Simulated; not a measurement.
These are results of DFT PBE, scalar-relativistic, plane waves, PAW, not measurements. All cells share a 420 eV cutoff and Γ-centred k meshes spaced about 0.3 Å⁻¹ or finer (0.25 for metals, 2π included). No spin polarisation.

All energies are static (0 K, no zero-point motion).

Two relaxed structures of Bi₂Pb₃:

A.

```yaml
crystal:
  lattice:
    - [4.75966, 0.00000, 0.00000]
    - [0.00000, 4.75966, 0.00000]
    - [0.00000, 0.00000, 7.98142]
  atoms:
    - { symbol: Bi, position: [0.50000, 0.00000, 0.93577] }
    - { symbol: Bi, position: [0.00000, 0.50000, 0.93577] }
    - { symbol: Pb, position: [0.50000, 0.00000, 0.53517] }
    - { symbol: Pb, position: [0.00000, 0.50000, 0.53517] }
    - { symbol: Pb, position: [0.00000, 0.00000, 0.23672] }
```

B.

```yaml
crystal:
  lattice:
    - [4.70848, 0.00000, 0.00000]
    - [0.00000, 4.80476, 0.00000]
    - [0.00000, 0.00000, 8.02715]
  atoms:
    - { symbol: Bi, position: [0.00000, 0.00000, 0.69582] }
    - { symbol: Bi, position: [0.00000, 0.00000, 0.30418] }
    - { symbol: Pb, position: [0.50000, 0.50000, 0.29524] }
    - { symbol: Pb, position: [0.50000, 0.50000, 0.70476] }
    - { symbol: Pb, position: [0.50000, 0.00000, 0.00000] }
```

Problem. Which placement of the atoms is lower in energy, and by how much?

Solution. B is lower, by 8 meV/atom. The two share one framework of sites and differ in which element sits where. A has space group P4mm (No. 99), 36.2 Å³/atom and no gap on its mesh; B has space group Pmmm (No. 47), 36.3 Å³/atom and no gap. Counting all near atoms (those within 1.25 times the shortest distance at each site; a slash parts the counts of unlike sites), A and B both have Bi 7, Pb 7/8. Even the lower one lies +0.10 eV/atom against the reference forms of the elements (uncorrected), so neither is stable at this level. In A, around Bi lie 3 Pb at 3.20–3.38 Å and 4 Bi at 3.37 Å; around Pb on a site of symmetry 2mm lie 1 Bi at 3.20 Å and 6 Pb at 3.37 Å; around Pb on a site of symmetry 4mm lie 4 Pb at 3.37 Å and 4 Bi at 3.38 Å. In B, around Bi lie 1 Bi at 3.14 Å and 6 Pb at 3.36–3.39 Å; around Pb on a site of symmetry mm2 lie 3 Pb at 3.29–3.37 Å and 4 Bi at 3.36 Å; Pb on a site of symmetry mmm has 4 Pb at 3.37 Å and 4 Bi at 3.39 Å. Both come from trial cells of a structure search, whose lowest cell (P-1, 35.8 Å³/atom) lies 35 meV/atom below the lower of the two.

For metals, differences of a few meV/atom aren't resolved. These runs have no spin–orbit coupling, which can matter for Bi and Pb. With atoms moved at random, B (by 35 meV/atom) fell into a lower structure. A had no clear such test and can be a saddle point.

Wall times, where recorded: PBE cell relaxation (3 runs, 5 atoms), 2 to 4.4 min each on one thread; PBE phonon run, 7.7 min on 3 threads. They ran on Intel Xeon Platinum 8375C (Ice Lake). Launch command of the longest: `dft run input.yaml --threads 3 --pin off --max-ram 7680MiB --backend cpu --events-out ev --progress --plain --runs-dir out`. The times give a sense of scale, and aren't a controlled comparison. The hosts were shared, and the program was a development build.
